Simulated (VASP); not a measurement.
# A VASP 6.6.1 single-point calculation on CuCl

INCAR

```
NBANDS = 16
NSW = 0
LWAVE = .FALSE.
SIGMA = 0.01
ISMEAR = 0
LREAL = .FALSE.
LCHARG = .FALSE.
ISIF = 2
NELM = 56
PREC = Accurate
ISYM = 0
EDIFF = 1E-7
ALGO = Normal
IBRION = -1
LASPH = .TRUE.
ENCUT = 520
METAGGA = R2SCAN
```

KPOINTS

```
KPOINTS created by Atomic Simulation Environment
0
Gamma
4 4 4
0 0 0
```

POSCAR

```
Cu Cl
 1.0000000000000000
     0.0000000000000000    2.6251810560000002    2.6251810560000002
     2.6251810560000002    0.0000000000000000    2.6251810560000002
     2.6251810560000002    2.6251810560000002    0.0000000000000000
 Cu  Cl
   1   1
Cartesian
  0.0000000000000000  0.0000000000000000  0.0000000000000000
  1.3125905280000001  1.3125905280000001  1.3125905280000001
```

The recommended PBE PAW datasets give the neutral cell 18 valence electrons.

Command

```
mpirun -np 1 vasp_std
```

OSZICAR

```
N       E                     dE             d eps       ncg     rms          rms(c)
DAV:   1     0.103108664882E+03    0.10311E+03   -0.86670E+03  1160   0.145E+03
DAV:   2    -0.125454771738E+02   -0.11565E+03   -0.10570E+03  1248   0.277E+02
DAV:   3    -0.215680450984E+02   -0.90226E+01   -0.89039E+01  1560   0.818E+01
DAV:   4    -0.217712120103E+02   -0.20317E+00   -0.20298E+00  1352   0.114E+01
DAV:   5    -0.217785603279E+02   -0.73483E-02   -0.73477E-02  1672   0.242E+00    0.701E+00
DAV:   6    -0.182927607820E+02    0.34858E+01   -0.56518E+00  1168   0.586E+01    0.467E+00
DAV:   7    -0.179295975506E+02    0.36316E+00   -0.10119E+00  1224   0.307E+01    0.243E+00
DAV:   8    -0.179368896774E+02   -0.72921E-02   -0.26788E-01  1408   0.130E+01    0.122E+00
DAV:   9    -0.179241008544E+02    0.12789E-01   -0.45882E-02  1488   0.630E+00    0.161E-01
DAV:  10    -0.179245403742E+02   -0.43952E-03   -0.34262E-03  1504   0.531E-01    0.127E-01
DAV:  11    -0.179243875355E+02    0.15284E-03   -0.13724E-04  1664   0.170E-01    0.803E-02
DAV:  12    -0.179242654911E+02    0.12204E-03   -0.83725E-04  1520   0.328E-01    0.750E-02
DAV:  13    -0.179242455189E+02    0.19972E-04   -0.94807E-05  1808   0.143E-01    0.612E-02
DAV:  14    -0.179242388588E+02    0.66601E-05   -0.16064E-05  1704   0.764E-02    0.166E-02
DAV:  15    -0.179242385793E+02    0.27949E-06   -0.86585E-06  1928   0.336E-02    0.430E-03
DAV:  16    -0.179242386093E+02   -0.29945E-07   -0.29465E-07  1168   0.493E-03
   1 F= -.17924239E+02 E0= -.17924239E+02  d E =-.915136E-15
```

From OUTCAR

```
k-points           NKPTS =     36   k-points in BZ     NKDIM =     36   number of bands    NBANDS=     16

   NELECT =      18.0000    total number of electrons

   dimension x,y,z NGX =    28 NGY =   28 NGZ =   28
   dimension x,y,z NGXF=    56 NGYF=   56 NGZF=   56

  energy-cutoff  :      520.00
  volume of cell :       36.18
      direct lattice vectors                 reciprocal lattice vectors
     0.000000000  2.625181056  2.625181056    -0.190463054  0.190463054  0.190463054
     2.625181056  0.000000000  2.625181056     0.190463054 -0.190463054  0.190463054
     2.625181056  2.625181056  0.000000000     0.190463054  0.190463054 -0.190463054

 k-points in reciprocal lattice and weights: KPOINTS created by Atomic Simulation Env
   0.00000000  0.00000000  0.00000000       0.016
   0.25000000  0.00000000  0.00000000       0.031
   0.00000000  0.25000000  0.00000000       0.031
   0.00000000  0.00000000  0.25000000       0.031
   0.25000000  0.25000000  0.25000000       0.031
   0.50000000  0.00000000  0.00000000       0.016
   0.00000000  0.50000000  0.00000000       0.016
   0.00000000  0.00000000  0.50000000       0.016
   ...

 E-fermi :   4.7121

 k-point     1 :       0.0000    0.0000    0.0000
  band No.  band energies     occupation
      1     -13.6960      2.00000
      2      -0.9603      2.00000
      3      -0.9603      2.00000
      4      -0.9602      2.00000
      5       2.8681      2.00000
      6       2.8681      2.00000
      7       4.6607      2.00000
      8       4.6608      2.00000
      9       4.6608      2.00000
     10       5.7518      0.00000
     11      11.8375      0.00000
     12      11.8377      0.00000
     13      11.8377      0.00000
     14      17.0280      0.00000
     15      17.0280      0.00000
     16      18.4519      0.00000

 k-point     2 :       0.2500    0.0000    0.0000
  band No.  band energies     occupation
      1     -13.4269      2.00000
      2      -1.9596      2.00000
      3      -0.9366      2.00000
      4      -0.9366      2.00000
      5       2.8573      2.00000
      6       2.8573      2.00000
      7       3.6617      2.00000
      8       4.3463      2.00000
      9       4.3464      2.00000
     10       7.4965      0.00000
     11      11.2249      0.00000
     12      12.3977      0.00000
     13      12.3978      0.00000
     14      16.2030      0.00000
     15      16.2030      0.00000
     16      17.7358      0.00000

 k-point     3 :       0.0000    0.2500    0.0000
  band No.  band energies     occupation
      1     -13.4269      2.00000
      2      -1.9596      2.00000
      3      -0.9366      2.00000
      4      -0.9366      2.00000
      5       2.8573      2.00000
      6       2.8573      2.00000
      7       3.6617      2.00000
      8       4.3463      2.00000
      9       4.3464      2.00000
     10       7.4965      0.00000
     11      11.2249      0.00000
     12      12.3977      0.00000
     13      12.3978      0.00000
     14      16.2030      0.00000
     15      16.2030      0.00000
     16      17.7358      0.00000

 ...

  Total        0.9668917      0.9668907      0.9668920     -0.0006394     -0.0006316     -0.0006285
  in kB       42.8134900     42.8134460     42.8135036     -0.0283142     -0.0279667     -0.0278289
  external PRESSURE =      42.8134799 kB  Pullay stress =       0.0000000 kB

 POSITION                                       TOTAL-FORCE (eV/Angst)
 -----------------------------------------------------------------------------------
      0.00000      0.00000      0.00000         0.000250      0.000244      0.000240
      1.31259      1.31259      1.31259        -0.000250     -0.000244     -0.000240
 -----------------------------------------------------------------------------------
    total drift:                                0.000184      0.000187      0.000171

  FREE ENERGIE OF THE ION-ELECTRON SYSTEM (eV)
  ---------------------------------------------------
  free  energy   TOTEN  =       -17.9242386093 eV

  energy  without entropy=      -17.9242386093  energy(sigma->0) =      -17.92423861
```

It converged. Results: gap between bands v and c on the k mesh 1.09 eV; least direct gap on the k mesh 1.09 eV; pressure 4.3 GPa. Band v is the last that the valence electrons fill when counted band by band, and c is the next.

These settings aren't sound, so the numbers aren't properties of the crystal.

On sound settings r²SCAN gives a gap of 1.10 eV on its mesh and a pressure of 4.1 GPa for the intended cell.

The run took about 71 s on one core of a shared host (Intel Xeon Platinum 8488C) and held 0.17 GiB at most.
